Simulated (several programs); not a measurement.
# What each method gives for CdTe (wurtzite)

CdTe built on the wurtzite prototype, relaxed with r2SCAN in the unnamed code, was computed with several methods. The symmetry is P6_3mc (No. 186, hexagonal); a = 4.634 Å, c = 7.596 Å in the conventional setting, 35.32 Å³ an atom. Around Cd lie 4 Te at 2.84 Å; around Te lie 4 Cd at 2.84 Å. The structure was generated, not taken from experiment, and needn't be the ground state; spin polarisation is off.

```cif
data_structure
_symmetry_space_group_name_H-M 'P 1'
_symmetry_Int_Tables_number 1
_cell_length_a 4.6341
_cell_length_b 4.6341
_cell_length_c 7.5963
_cell_angle_alpha 90.000
_cell_angle_beta 90.000
_cell_angle_gamma 120.000
_cell_volume 141.28
loop_
_atom_site_label
_atom_site_type_symbol
_atom_site_fract_x
_atom_site_fract_y
_atom_site_fract_z
_atom_site_occupancy
Cd1 Cd 0.33333 0.66667 0.00027 1
Cd2 Cd 0.66667 0.33333 0.50027 1
Te1 Te 0.33333 0.66667 0.37473 1
Te2 Te 0.66667 0.33333 0.87473 1
```

Gaps and times are for a single point on this cell; volume and bulk modulus come from each method's own relaxation or energy curve at fixed shape, which is too stiff where a cell has free coordinates or axes. Times are rough, from shared hosts (Arm Neoverse V2), and each method has its own mesh and cell size. A dagger marks a closed or tiny gap in a crystal that DFT finds insulating: a failure of the method or a wrong SCF state. A double dagger marks a value from a curve with shape and coordinates held. PM6 (MOPAC), PM7 (MOPAC), GFN1-xTB (tblite), GFN2-xTB (tblite) treat a cluster of cells at its zone centre, which samples few k points: where these miss a band edge, the gap comes out too large for that reason alone. Gaps from k meshes are read at a limited set of points (mesh, symmetry points, PBE's band edges), so each method's own least gap may be somewhat smaller. Force fields have no electrons; where one was fitted to this phase, its volume and modulus reflect the fit. xTB and the PM methods were fitted mostly to molecules, and can miss a solid's gap by electronvolts. Minimal bases can be far off for gaps. Times of the plane-wave ladder aren't listed, since it ran on unlike processors and cards. GLLB-SC's gap includes the derivative discontinuity. G0W0 is at finite bands, cutoff and mesh. d marks a direct gap, i an indirect one (no mark: not told apart), a dash a value that wasn't computed or didn't pass its checks.

```tsv
method	kind	gap (eV)	own volume (Å³/atom)	bulk modulus (GPa)	atoms computed	processor time
PBEsol	semilocal	–	34.19	–	4	–
CdTeZnSeHgS0.sw (LAMMPS)	force field	–	33.98	43‡	4	–
CdTe.bop.table (LAMMPS)	force field	–	39.81	37‡	4	–
CdTeSe.bop.table (LAMMPS)	force field	–	34.09	37‡	4	–
PM6 (MOPAC)	semi-empirical	8.09	–	–	cluster	–
PM7 (MOPAC)	semi-empirical	5.65	32.16‡	148‡	cluster	–
GFN1-xTB (tblite)	tight binding	0.00†	37.12‡	42‡	cluster	–
light PBE (260 eV and a coarse mesh)	light plane-wave	0.66 d	–	–	4	2.4 s
GFN2-xTB (tblite)	tight binding	2.29	37.72‡	31‡	cluster	–
PBE/SZV (CP2K)	small basis	1.03 d	37.99‡	36‡	4	–
PBE/single zeta (GPAW)	small basis	0.77 d	–	–	4	–
PBE	semilocal	0.70 d	36.31	35‡	4	–
LDA	semilocal	0.44 d	–	–	4	–
PBE/DZVP (CP2K)	small basis	0.75 d	36.86‡	35‡	4	–
r2SCAN	semilocal	1.21 d	35.32	40‡	4	–
GLLB-SC (GPAW)	model potential	1.38	–	–	4	–
PBE+SOC	semilocal	0.43 d	–	–	4	–
PBE0	hybrid	2.14 d	–	–	4	–
HSE06	hybrid	1.55 d	–	–	4	–
G0W0@PBE (140 eV screening cutoff)	many-body	1.30	–	–	4	–
```

Against HSE06 (1.55 eV) and with closed or daggered gaps left aside, the nearest gap at the points sampled is that of GLLB-SC (GPAW) (-0.17 eV) and the farthest that of PM6 (MOPAC) (+6.54 eV). HSE06 is only a yardstick of convenience, and nearness to it can be luck.

Volumes against r2SCAN's: PBEsol -3.2 %, CdTeZnSeHgS0.sw (LAMMPS) -3.8 %, CdTe.bop.table (LAMMPS) +12.7 %, CdTeSe.bop.table (LAMMPS) -3.5 %, PBE +2.8 %.

Only the rows marked +SOC include spin-orbit coupling.
